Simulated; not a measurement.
GdBi, DFT, PBE, all-electron LAPW, scalar-relativistic, run on 1 thread of Intel(R) Xeon(R) Platinum 8488C (Sapphire Rapids) on a shared host.

The structure comes from a relaxation in the same program, started in the rocksalt type. Whether it is a known phase or the ground state wasn't checked. The listed cell was then made from it by scaling, straining or moving an atom.

Command: `dft run input.yaml --threads 1 --pin off --max-ram 3072MiB --backend cpu --events-out ev --progress --plain --runs-dir out`

```yaml
crystal:
  lattice:
    - [0.0, 3.2300623299, 3.2300623299]
    - [3.2300623299, 0.0, 3.2300623299]
    - [3.2300623299, 3.2300623299, 0.0]
  atoms:
    - { symbol: Gd, position: [0.0, 0.0, 0.0], spin: 7.0 }
    - { symbol: Bi, position: [0.5, 0.5, 0.5] }
magnetization:
  spin_polarized: true
kpoints:
  mp_grid: { grid: [11, 11, 11] }
scf:
  occupations: { method: fermi_dirac, width: 0.05 }
hamiltonian:
  xc: pbe
  pseudopotentials: { kind: all_electron, lapw: { basis_error: 0.00025 } }
output:
  forces: true
  stress: true
  eigenvalues: true
```

Problem. How large is the problem that the program sets up?

Solution. 56 irreducible k-points, 531 plane waves at Γ, 47 bands.

Problem. About how long does it take?

Solution. 55 s of wall time for 12 SCF iterations. Times on shared machines scatter by tens of per cent.

Problem. And the same cell and mesh by frozen-core PAW, asked for forces, stress, eigenvalues, efg, write_density, write_potential, elf, on the same hardware?

Solution. 14 s.
